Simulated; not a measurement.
Free-standing sheet of LuSI, relaxed with PBE+D3(BJ):

```
CELL_PARAMETERS angstrom
4.02585 0.00000 0.00000
-2.01293 3.48649 0.00000
0.00000 0.00000 32.00000
ATOMIC_POSITIONS crystal
Lu 0.00000 0.00000 0.50973
S 0.33333 0.66667 0.54521
I 0.66667 0.33333 0.44506
```

All runs: unnamed code, plane waves and PAW. First level: PBE+D3(BJ), scalar-relativistic. Settings: cutoff 420 eV, Γ-centred mesh 9×9×1 on the computed 3-atom cell, Gaussian smearing of 0.02 eV; no spin polarisation. The sheet is isolated along c (Coulomb cut-off).

```yaml
Band_gap_on_the_sampled_k_points: 3.11 eV
Least_direct_gap: 3.78 eV
Ionisation_potential_from_the_Kohn-Sham_band_edge: 6.79 eV (top face), 5.89 eV (bottom face)
Electron_affinity_from_the_Kohn-Sham_band_edge: 3.68 eV (top face), 2.78 eV (bottom face)
```

Q: What does r2SCAN give at the same atoms (9×9×1 mesh, 500 eV)?

A: Band gap on the sampled k points 3.57 eV; least direct gap 4.23 eV; ionisation potential from the Kohn-Sham band edge 7.15 eV (top face), 6.21 eV (bottom face); electron affinity from the Kohn-Sham band edge 3.58 eV (top face), 2.64 eV (bottom face).

Spin-orbit coupling is left out, which matters for the bands of heavy elements. The sheet is a generated trial structure of the 1T type, which may not exist. An odd k mesh misses the midpoints of the zone's edges, so a slab's gap and band edges read on it can be off.

Wall time of the runs with 3 atoms in the input: PBE+D3(BJ) cell relaxation, 29 s; r2SCAN single point, 44 s. They ran on 2 threads of Arm Neoverse V1. Launch command: `dft run input.yaml --threads 2 --pin off --max-ram 5632MiB --backend cpu --events-out ev --progress --plain --runs-dir out`. This isn't a like-for-like benchmark. The hosts were shared, and the program was a development build.
